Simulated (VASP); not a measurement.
# Te (P6_3/mmc) in VASP: notebook

The runs below take Te through single point, relaxation of cell and atoms, with r2SCAN.

All numbers are computed with VASP 6.6.1; they aren't measurements. Logs are shortened: lines on timing, memory, paths and dates and some standing lists are left out, and cuts for length are marked.

## Step 1: The structure

The structure is hexagonal, space group P6_3/mmc (No. 194). The conventional cell has a = 5.159 Å, b = 5.159 Å, c = 6.367 Å, α = 90.00°, β = 90.00°, γ = 120.00°. Around Te (site symmetry -6m2) lie 5 Te at 2.98 to 3.18 Å. Te (site symmetry -6m2) has 3 Te at 2.98 Å as nearest neighbours.

The cell was built by a generator and needn't be a form met in nature.

## Step 2: Single point, r2SCAN

The input, POSCAR:

```
Te
1.0
    5.1590314736      0.0000000000      0.0000000000
   -2.5795157369      4.4678523151      0.0000000000
    0.0000000000      0.0000000000      6.3670978394
Te
4
Direct
    0.0000000000      0.0000000000      0.2500000000
    0.0000000000      0.0000000000      0.7500000000
    0.3333333333      0.6666666667      0.7500000000
    0.6666666667      0.3333333333      0.2500000000
```

The input, INCAR.step1:

```
  PREC = Accurate
  ENCUT = 520
  ISMEAR = 0
  SIGMA = 0.1
  LREAL = F
  LASPH = T
  NELM = 80
  NBANDS = 20
  GGA = PE
  ALGO = Normal
  EDIFF = 1E-4
  LWAVE = T
  LCHARG = F
```

The input, INCAR.step2:

```
  PREC = Accurate
  ENCUT = 520
  EDIFF = 1E-6
  ISMEAR = 0
  SIGMA = 0.1
  LREAL = F
  LASPH = T
  NELM = 80
  ALGO = Normal
  ISIF = 2
  LWAVE = F
  LCHARG = T
  METAGGA = R2SCAN
  LMIXTAU = T
  LELF = T
  LVHAR = T
  NBANDS = 20
  ISTART = 1
```

The input, KPOINTS:

```
Automatic mesh
0
Gamma
  6 6 2
```

Potentials or basis: VASP PAW PBE potentials, release 64 (Te).

Started as:

```sh
cat potpaw_PBE.64/Te/POTCAR > POTCAR
cp INCAR.step1 INCAR
mpirun -np 1 vasp_std > vasp.out
cp INCAR.step2 INCAR
mpirun -np 1 vasp_std > vasp.out
```

OUTCAR:

```text
PREC = Accurate
   ENCUT = 520
   EDIFF = 1E-6
   ISMEAR = 0
   LREAL = F
   LASPH = T
   NELM = 80
   ISIF = 2
   METAGGA = R2SCAN
   ISTART = 1

 ion  position               nearest neighbor table
   1  0.000  0.000  0.250-   4 2.98   4 2.98   4 2.98   2 3.18   2 3.18
   2  0.000  0.000  0.750-   3 2.98   3 2.98   3 2.98   1 3.18   1 3.18
   3  0.333  0.667  0.750-   2 2.98   2 2.98   2 2.98
   4  0.667  0.333  0.250-   1 2.98   1 2.98   1 2.98

  LATTYP: Found a hexagonal cell.
 ALAT       =     5.1590314736
 C/A-ratio  =     1.2341653413

  Lattice vectors:

 A1 = (   5.1590314736,   0.0000000000,   0.0000000000)
 A2 = (  -2.5795157369,   4.4678523151,   0.0000000000)
 A3 = (   0.0000000000,   0.0000000000,   6.3670978394)

Analysis of symmetry for initial positions (statically):
=====================================================================
 Subroutine PRICEL returns:
 Original cell was already a primitive cell.

 Routine SETGRP: Setting up the symmetry group for a
 hexagonal supercell.

 Subroutine GETGRP returns: Found 24 space group operations
 (whereof 12 operations were pure point group operations)
 out of a pool of 24 trial point group operations.

The static configuration has the point symmetry D_3d.
 The point group associated with its full space group is D_6h.

Analysis of symmetry for dynamics (positions and initial velocities):
=====================================================================
 Subroutine PRICEL returns:
 Original cell was already a primitive cell.

 Routine SETGRP: Setting up the symmetry group for a
 hexagonal supercell.

 Subroutine GETGRP returns: Found 24 space group operations
 (whereof 12 operations were pure point group operations)
 out of a pool of 24 trial point group operations.

The dynamic configuration has the point symmetry D_3d.
 The point group associated with its full space group is D_6h.

 Subroutine INISYM returns: Found 24 space group operations
 (whereof 12 operations are pure point group operations),
 and found     1 'primitive' translations

----------------------------------------------------------------------------------------

                                     Primitive cell

  volume of cell :     146.7603

  direct lattice vectors                    reciprocal lattice vectors
     5.159031474  0.000000000  0.000000000     0.193834832  0.111910593  0.000000000
    -2.579515737  4.467852315  0.000000000     0.000000000  0.223821185  0.000000000
     0.000000000  0.000000000  6.367097839     0.000000000  0.000000000  0.157057426

  length of vectors
     5.159031474  5.159031474  6.367097839     0.223821185  0.223821185  0.157057426

  position of ions in fractional coordinates (direct lattice)
     0.000000000  0.000000000  0.250000000
     0.000000000  0.000000000  0.750000000
     0.333333333  0.666666667  0.750000000
     0.666666667  0.333333333  0.250000000

  ion indices of the primitive-cell ions
   primitive index   ion index
                 1           1
                 2           2
                 3           3
                 4           4

----------------------------------------------------------------------------------------

 KPOINTS: Automatic mesh

Automatic generation of k-mesh.
 Grid dimensions read from file:
 generate k-points for:    6    6    2

 Generating k-lattice:

  Cartesian coordinates                     Fractional coordinates (reciprocal lattice)
     0.032305805  0.018651765  0.000000000     0.166666667  0.000000000  0.000000000
     0.000000000  0.037303531  0.000000000     0.000000000  0.166666667  0.000000000
     0.000000000  0.000000000  0.078528713     0.000000000  0.000000000  0.500000000

  Length of vectors
     0.037303531  0.037303531  0.078528713

  Shift w.r.t. Gamma in fractional coordinates (k-lattice)
     0.000000000  0.000000000  0.000000000

 Subroutine IBZKPT returns following result:
 ===========================================

 Found     14 irreducible k-points:

 Following reciprocal coordinates:
            Coordinates               Weight
  0.000000  0.000000  0.000000      1.000000
  0.166667  0.000000  0.000000      6.000000
  0.333333  0.000000  0.000000      6.000000
  0.500000 -0.000000  0.000000      3.000000
  0.166667  0.166667  0.000000      6.000000
  0.333333  0.166667  0.000000     12.000000
  0.333333  0.333333  0.000000      2.000000
  0.000000  0.000000  0.500000      1.000000
  0.166667  0.000000  0.500000      6.000000
  0.333333  0.000000  0.500000      6.000000
  0.500000 -0.000000  0.500000      3.000000
  0.166667  0.166667  0.500000      6.000000
  0.333333  0.166667  0.500000     12.000000
  0.333333  0.333333  0.500000      2.000000
   k-points           NKPTS =     14   k-points in BZ     NKDIM =     14   number of bands    NBANDS=     20
   number of dos      NEDOS =    301   number of ions     NIONS =      4
   total plane-waves  NPLWV =  76800
   dimension x,y,z NGX =    40 NGY =   40 NGZ =   48
   dimension x,y,z NGXF=    80 NGYF=   80 NGZF=   96
   ions per type =               4
   NGX,Y,Z   is equivalent  to a cutoff of  12.89, 12.89, 12.53 a.u.
   NGXF,Y,Z  is equivalent  to a cutoff of  25.78, 25.78, 25.07 a.u.
 SYSTEM =  unknown system
   PREC   = accura    normal or accurate (medium, high low for compatibility)
   ISTART =      1    job   : 0-new  1-cont  2-samecut
   ICHARG =      0    charge: 1-file 2-atom 10-const
   ISPIN  =      1    spin polarized calculation?
   LNONCOLLINEAR =      F non collinear calculations
   LSORBIT =      F    spin-orbit coupling
   LASPH  =      T    aspherical Exc in radial PAW
   ENCUT  =  520.0 eV  38.22 Ry    6.18 a.u.   9.59  9.59 11.84*2*pi/ulx,y,z
   NELM   =     80;   NELMIN=  2; NELMDL=  0     # of ELM steps
   EDIFF  = 0.1E-05   stopping-criterion for ELM
   LREAL  =      F    real-space projection
   EDIFFG = 0.1E-04   stopping-criterion for IOM
   NSW    =      0    number of steps for IOM
   IBRION =     -1    ionic relax: 0-MD 1-quasi-New 2-CG
   NFREE  =      0    steps in history (QN), initial steepest desc. (CG)
   ISIF   =      2    stress and relaxation
   ISYM   =      2    0-nonsym 1-usesym 2-fastsym
   POTIM  = 0.5000    time-step for ionic-motion
   TEBEG  =    0.0;   TEEND  =   0.0 temperature during run
   PSTRESS=    0.0 pullay stress
   NELECT =      24.0000    total number of electrons
   NUPDOWN=      -1.0000    fix difference up-down
   EMIN   =  10.00;   EMAX   =-10.00  energy-range for DOS
   EFERMI =   0.00;   METHOD = LEGACY
   ISMEAR =     0;   SIGMA  =   0.10  broadening in eV -4-tet -1-fermi 0-gaus
   EFERMI_NEDOS =   21; number of points for ismear=-14 and -15
   IALGO  =     38    algorithm
   IMIX   =      4    mixing-type and parameters
     AMIX     =   0.40;   BMIX     =  1.00
     AMIX_MAG =   1.60;   BMIX_MAG =  1.00
  volume/ion in A,a.u.               =      36.69       247.60
  Fermi-wavevector in a.u.,A,eV,Ry     =   0.895246  1.691770 10.904600  0.801465
  Thomas-Fermi vector in A             =   2.017554
   LORBIT       =      0    0 simple, 1 ext, 2 COOP (PROOUT), +10 PAW based schemes
   METAGGA = R2SCAN    functional components
   LHFCALC =     F    Hartree Fock is set to
   AEXX    =    0.0000 exact exchange contribution
   IVDW    =     0    specifies the selected vdW correction
   LEPSILON=     F    determine dielectric tensor
   LRPA    =     F    only Hartree local field effects (RPA)
 non-spin polarized calculation
 Gauss-broadening in eV      SIGMA  =   0.10
  energy-cutoff  :      520.00
  volume of cell :      146.76
 maximum number of plane-waves:      4007
 NGX is ok and might be reduce to    40
   NGX = 19   NGY = 19   NGZ = 23

 number of electron      24.0000000 magnetization

 Free energy of the ion-electron system (eV)
  ---------------------------------------------------
  ext. energy  EPLUGINS =         0.00000000
  ---------------------------------------------------
  free energy    TOTEN  =      -100.46035838 eV

  energy without entropy =     -100.44643087  energy(sigma->0) =     -100.45339462

 E-fermi :   5.0881     XC(G=0):  -9.0973

 val. band max:        5.0015162434   @ k =   0.1667   0.1667   0.0000
 cond. band min:       5.1177208633   @ k =   0.3333   0.1667   0.0000
 fundamental gap:      0.1162046198
 Fermi energy:         5.0880897707

 k-point     1 :       0.0000    0.0000    0.0000
  band No.  band energies     occupation
      1      -9.0968      2.00000
      2      -7.7437      2.00000
      3      -4.5033      2.00000
      4      -3.5114      2.00000
      5      -0.6450      2.00000
      6       0.3737      2.00000
[... 12 lines left out ...]
     19      10.3785      0.00000
     20      10.3785      0.00000

 k-point     2 :       0.1667    0.0000    0.0000
  band No.  band energies     occupation
      1      -8.9365      2.00000
      2      -7.5981      2.00000
      3      -4.9972      2.00000
      4      -4.0496      2.00000
      5      -0.5104      2.00000
      6       0.0951      2.00000
[... 12 lines left out ...]
     19      10.5767      0.00000
     20      10.6314      0.00000

 k-point     3 :       0.3333    0.0000    0.0000
  band No.  band energies     occupation
      1      -8.5014      2.00000
      2      -7.2262      2.00000
      3      -5.9015      2.00000
      4      -5.0664      2.00000
      5      -0.2910      2.00000
      6      -0.1818      2.00000
[... 12 lines left out ...]
     19      11.3387      0.00000
     20      11.4774      0.00000

 k-point     4 :       0.5000   -0.0000    0.0000
  band No.  band energies     occupation
      1      -8.1344      2.00000
      2      -7.0754      2.00000
      3      -6.1658      2.00000
      4      -5.7757      2.00000
      5      -0.4435      2.00000
      6       0.0329      2.00000
[... 199 lines left out ...]
 k-point    13 :       0.3333    0.1667    0.5000
  band No.  band energies     occupation
      1      -7.5465      2.00000
      2      -7.5465      2.00000
      3      -6.1997      2.00000
      4      -6.1997      2.00000
      5      -0.2310      2.00000
      6      -0.2310      2.00000
[... 12 lines left out ...]
     19      10.9498      0.00000
     20      10.9498      0.00000

 k-point    14 :       0.3333    0.3333    0.5000
  band No.  band energies     occupation
      1      -7.1637      2.00000
      2      -7.1637      2.00000
      3      -6.6730      2.00000
      4      -6.6730      2.00000
      5      -0.5115      2.00000
      6      -0.5115      2.00000
[... 12 lines left out ...]
     19      10.1224      0.00000
     20      10.1224      0.00000

------------------------ aborting loop because EDIFF is reached ----------------------------------------

  FORCE on cell =-STRESS in cart. coord.  units (eV):
  Direction    XX          YY          ZZ          XY          YZ          ZX
  --------------------------------------------------------------------------------------
  -------------------------------------------------------------------------------------
  Total        0.3173104      0.3173104      0.0175917     -0.0000000      0.0000000     -0.0000000
  in kB        3.4640676      3.4640676      0.1920476     -0.0000000      0.0000000     -0.0000000
  external PRESSURE =       2.3733943 kB  Pullay stress =       0.0000000 kB

 VOLUME and BASIS-vectors are now :
 -----------------------------------------------------------------------------
  energy-cutoff  :      520.00
  volume of cell :      146.76
      direct lattice vectors                 reciprocal lattice vectors
     5.159031474  0.000000000  0.000000000     0.193834832  0.111910593  0.000000000
    -2.579515737  4.467852315  0.000000000     0.000000000  0.223821185  0.000000000
     0.000000000  0.000000000  6.367097839     0.000000000  0.000000000  0.157057426

 POSITION                                       TOTAL-FORCE (eV/Angst)
 -----------------------------------------------------------------------------------
      0.00000      0.00000      1.59177        -0.000000     -0.000000     -0.000000
      0.00000      0.00000      4.77532         0.000000      0.000000     -0.000000
     -0.00000      2.97857      4.77532         0.000000     -0.000000      0.000000
      2.57952      1.48928      1.59177        -0.000000      0.000000     -0.000000
 -----------------------------------------------------------------------------------
    total drift:                                0.000000     -0.000000      0.000000

  FREE ENERGIE OF THE ION-ELECTRON SYSTEM (eV)
  ---------------------------------------------------
  free  energy   TOTEN  =      -100.4603583787 eV

  energy  without entropy=     -100.4464308658  energy(sigma->0) =     -100.45339462
```

It took 1.9 min on 1 thread of Intel Xeon Platinum 8488C (Sapphire Rapids), shared host; peak memory 0.29 GiB.

Results:

```yaml
Free_energy: -100.4604 eV
Pressure: 0.2 GPa
Band_gap_on_the_k_mesh: none (metal or under the smearing width)
```

Levels at points of the mesh, in eV from the Fermi level:
```tsv
k point	band 8	band 9	band 10	band 11	band 12	band 13	band 14	band 15	band 16	band 17
(0.00, 0.00, 0.00)	-3.99	-3.99	-1.21	-0.72	-0.26	-0.26	0.29	0.29	2.88	4.86
(0.50, 0.00, 0.00)	-3.03	-2.99	-2.45	-1.18	1.09	1.15	1.92	2.43	2.64	4.14
(0.00, 0.00, 0.50)	-4.34	-3.14	-3.14	-0.21	-0.21	-0.21	-0.21	-0.10	-0.10	6.40
(0.50, 0.00, 0.50)	-3.50	-2.22	-2.22	-0.82	-0.82	1.09	1.09	2.25	2.25	5.78
```

Caveat: the k mesh is coarse (spacing up to 0.49 Å⁻¹), so the values aren't converged; the PAW data sets were made with another functional, which shifts forces and pressure a little. The run has no spin-orbit coupling, so splittings on Te are missing.

## Step 3: Relaxation of cell and atoms, r2SCAN

This run uses another cell than the first one, of 35.96 Å³/atom, 0.980 times its volume.

The input, POSCAR:

```
Te
1.0
    3.9360508035      0.0000000000      0.0000000000
   -1.9680254018      3.4087199864      0.0000000000
    0.0000000000      0.0000000000     10.7201383673
Te
4
Direct
    0.0000000000      0.0000000000      0.2500000000
    0.0000000000      0.0000000000      0.7500000000
    0.3333333333      0.6666666667      0.7500000000
    0.6666666667      0.3333333333      0.2500000000
```

The input, INCAR.step1:

```
  PREC = Accurate
  ENCUT = 600
  ISMEAR = 0
  SIGMA = 0.1
  LREAL = False
  LASPH = True
  NELM = 100
  GGA = PE
  ALGO = Normal
  EDIFF = 1E-4
  LWAVE = True
  LCHARG = False
```

The input, INCAR.step2:

```
  PREC = Accurate
  ENCUT = 600
  EDIFF = 1E-6
  ISMEAR = 0
  SIGMA = 0.1
  LREAL = False
  LASPH = True
  NELM = 100
  ALGO = Normal
  ISIF = 3
  LWAVE = False
  LCHARG = False
  METAGGA = R2SCAN
  LMIXTAU = True
  IBRION = 2
  NSW = 90
  EDIFFG = -0.04
  ISTART = 1
```

KPOINTS is that of step 2.

Potentials or basis: VASP PAW PBE potentials, release 64 (Te).

Started as:

```sh
cat potpaw_PBE.64/Te/POTCAR > POTCAR
cp INCAR.step1 INCAR
mpirun -np 1 vasp_std > vasp.out
cp INCAR.step2 INCAR
mpirun -np 1 vasp_std > vasp.out
```

Wall time 36 min (1 thread of Intel Xeon Platinum 8488C (Sapphire Rapids), shared host); peak memory 0.34 GiB.

The run converged. Its results:

| Item | Value |
| --- | --- |
| Free energy | -100.4572 eV |
| Relaxed volume | 36.85 Å³/atom |
| Relaxed cell | a = 5.171 Å, b = 5.171 Å, c = 6.366 Å, α = 90.00°, β = 90.00°, γ = 120.00° |
| Space group after relaxing (to 0.05 Å) | P6_3/mmc (No. 194) |
| Energy gained by relaxing | 4617.0 meV/atom |
| Ionic steps | 29 |
| Pressure after relaxing | 0.0 GPa |

The path:
```tsv
step	energy change (eV)	largest force (eV/Å)	pressure (GPa)	volume (Å³)
1	0.0000	0.0000	67.44	143.83
2	-8.3466	0.0000	-1.20	629.22
3	-8.8049	0.0000	-1.46	587.97
4	-9.3971	0.0000	-1.78	545.24
5	-15.7270	0.0000	-3.87	312.58
6	-17.2648	0.0000	3.35	220.18
7	-17.4011	0.0000	-1.85	254.48
8	-17.5351	0.0000	-0.49	241.60
9	-17.5402	0.0000	-0.10	238.67
10	-17.5429	0.0000	-0.10	237.45
11	-17.5512	0.0000	-0.11	233.76
12	-17.5703	0.0000	-0.13	226.39
13	-17.6178	0.0000	-0.16	211.65
14	-17.7601	0.0000	-0.21	182.17
15	-17.3141	0.0000	10.24	123.21
16	-17.7612	0.0000	-0.21	178.51
17	-18.3090	0.0000	0.58	150.86
18	-18.3665	0.0000	3.27	137.04
19	-18.4147	0.0000	1.62	143.79
20	-18.4203	0.0000	1.99	141.90
21	-18.4208	0.0000	2.01	141.71
22	-18.4214	0.0000	2.11	141.21
23	-18.4226	0.0000	2.08	141.28
24	-18.4261	0.0000	1.99	141.52
25	-18.4327	0.0000	1.82	141.98
26	-18.4441	0.0000	1.48	142.91
27	-18.4601	0.0000	0.83	144.79
28	-18.4662	0.0000	-0.36	148.60
29	-18.4679	0.0000	0.00	147.41
```

Final structure:
```cif
data_structure
_symmetry_space_group_name_H-M 'P 1'
_symmetry_Int_Tables_number 1
_cell_length_a 5.1710
_cell_length_b 5.1710
_cell_length_c 6.3657
_cell_angle_alpha 90.000
_cell_angle_beta 90.000
_cell_angle_gamma 120.000
_cell_volume 147.41
loop_
_atom_site_label
_atom_site_type_symbol
_atom_site_fract_x
_atom_site_fract_y
_atom_site_fract_z
_atom_site_occupancy
Te1 Te 0.00000 0.00000 0.25000 1
Te2 Te 0.00000 0.00000 0.75000 1
Te3 Te 0.33333 0.66667 0.75000 1
Te4 Te 0.66667 0.33333 0.25000 1
```

Levels at points of the mesh, in eV from the Fermi level:
```tsv
k point	band 9	band 10	band 11	band 12	band 13	band 14	band 15	band 16
(0.00, 0.00, 0.00)	-3.96	-1.21	-0.69	-0.24	-0.24	0.30	0.30	2.90
(0.50, 0.00, 0.00)	-2.96	-2.42	-1.16	1.07	1.14	1.90	2.46	2.62
(0.00, 0.00, 0.50)	-3.10	-3.10	-0.20	-0.20	-0.20	-0.20	-0.10	-0.10
(0.50, 0.00, 0.50)	-2.19	-2.19	-0.80	-0.80	1.07	1.07	2.24	2.24
```

Caveat: the bands computed are all filled at some k points, so no gap is given; the PAW data sets were made with another functional, which shifts forces and pressure a little.

## Step 4: Single point, r2SCAN

This run uses another cell than the first one, of 35.96 Å³/atom, 0.980 times its volume.

POSCAR is that of step 3.

The input, INCAR.step1:

```
SYSTEM = Te
PREC = Accurate
ENCUT = 520
ISMEAR = 0
SIGMA = 0.1
LREAL = .FALSE.
LASPH = .TRUE.
NELM = 100
NBANDS = 20
GGA = PE
ALGO = Normal
EDIFF = 1E-4
LWAVE = .TRUE.
LCHARG = .FALSE.
```

The input, INCAR.step2:

```
SYSTEM = Te
PREC = Accurate
ENCUT = 520
EDIFF = 1E-7
ISMEAR = 0
SIGMA = 0.1
LREAL = .FALSE.
LASPH = .TRUE.
NELM = 100
ALGO = Normal
ISIF = 2
LWAVE = .FALSE.
LCHARG = .FALSE.
METAGGA = R2SCAN
LMIXTAU = .TRUE.
NBANDS = 20
ISTART = 1
```

The input, KPOINTS:

```
Automatic mesh
0
G
  6 6 2
  0 0 0
```

Started as:

```sh
cat potpaw_PBE.64/Te/POTCAR > POTCAR
cp INCAR.step1 INCAR
mpirun -np 1 vasp_std > vasp.out
cp INCAR.step2 INCAR
mpirun -np 1 vasp_std > vasp.out
```

Run time: 1.7 min. Hardware: 1 thread of Intel Xeon Platinum 8488C (Sapphire Rapids), shared host; peak memory 0.28 GiB.

Results (log left out):

- Free energy: -81.9867 eV
- Pressure: 67.4 GPa
- Band gap on the k mesh: none (metal or under the smearing width)

Stress tensor (GPa, compression positive):
```
101.46   0.00   0.00
  0.00 101.46   0.00
  0.00   0.00  -0.61
```

Levels at points of the mesh, in eV from the Fermi level:
| k point | band 9 | band 10 | band 11 | band 12 | band 13 | band 14 | band 15 | band 16 |
| --- | --- | --- | --- | --- | --- | --- | --- | --- |
| (0.00, 0.00, 0.00) | -4.66 | -4.65 | -0.62 | -0.62 | -0.61 | -0.61 | 0.61 | 2.64 |
| (0.50, 0.00, 0.00) | -3.35 | -3.32 | -2.93 | -2.82 | 3.48 | 3.72 | 4.73 | 4.89 |
| (0.00, 0.00, 0.50) | -4.65 | -4.65 | -0.62 | -0.62 | -0.62 | -0.62 | 1.61 | 1.61 |
| (0.50, 0.00, 0.50) | -3.33 | -3.33 | -2.89 | -2.89 | 3.97 | 3.97 | 4.65 | 4.65 |

Caveat: the pressure on the cell as given is tens of GPa; the PAW data sets were made with another functional, which shifts forces and pressure a little. The run has no spin-orbit coupling, so splittings on Te are missing.

(Part 1 of 2 ends here.)
